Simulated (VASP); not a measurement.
A run of VASP 6.6.1 is set up as follows.

File INCAR:

```
ALGO     = Fast           # electronic algorithm
EDIFF    = 1E-8           # SCF threshold, eV
ENCUT    = 520            # plane-wave cutoff, eV
GGA      = PE             # functional
ISIF     = 2              # what is computed and relaxed
ISMEAR   = -1             # smearing method
LASPH    = T              # aspherical terms in the spheres
LCHARG   = F              # write CHGCAR
LEFG     = T            
LREAL    = F              # projectors in reciprocal space
LWAVE    = F              # write WAVECAR
NBANDS   = 13             # bands
NELM     = 100            # most SCF steps
PREC     = Accurate       # precision mode
SIGMA    = 0.05           # smearing width, eV
```

Contents of KPOINTS:

```
k-points
0
Gamma
  14 14 14
```

POSCAR

```
SiOs
1.0
    2.9585581203      0.0000000000      0.0000000000
    0.0000000000      2.9585581203      0.0000000000
    0.0000000000      0.0000000000      2.9585581203
Si Os
1 1
Direct
    0.5000000000      0.5000000000      0.5000000000
    0.0000000000      0.0000000000      0.0000000000
```

Potentials or basis: VASP PAW PBE potentials, release 64 (Si, Os).

Launch:

```console
$ cat potpaw_PBE.64/Si/POTCAR potpaw_PBE.64/Os/POTCAR > POTCAR
$ mpirun -np 1 vasp_std > vasp.out
```

Predict the pressure.

0.6 GPa.

Estimate the band gap on the k mesh.

none (metal or under the smearing width).

Electric field gradients, principal values (V/Å²):
| atom | Vxx | Vyy | Vzz |
| --- | --- | --- | --- |
| 1 Si | 0.000 | 0.000 | 0.000 |
| 2 Os | 0.000 | 0.000 | 0.000 |

The run has no spin-orbit coupling, so splittings on Os are missing.

Timing: the VASP run behind this (2 atoms in its input) took 26 s of wall time on one MPI rank of Intel Xeon Platinum 8259CL (Skylake/Cascade Lake). The host was shared, so the time is rough.
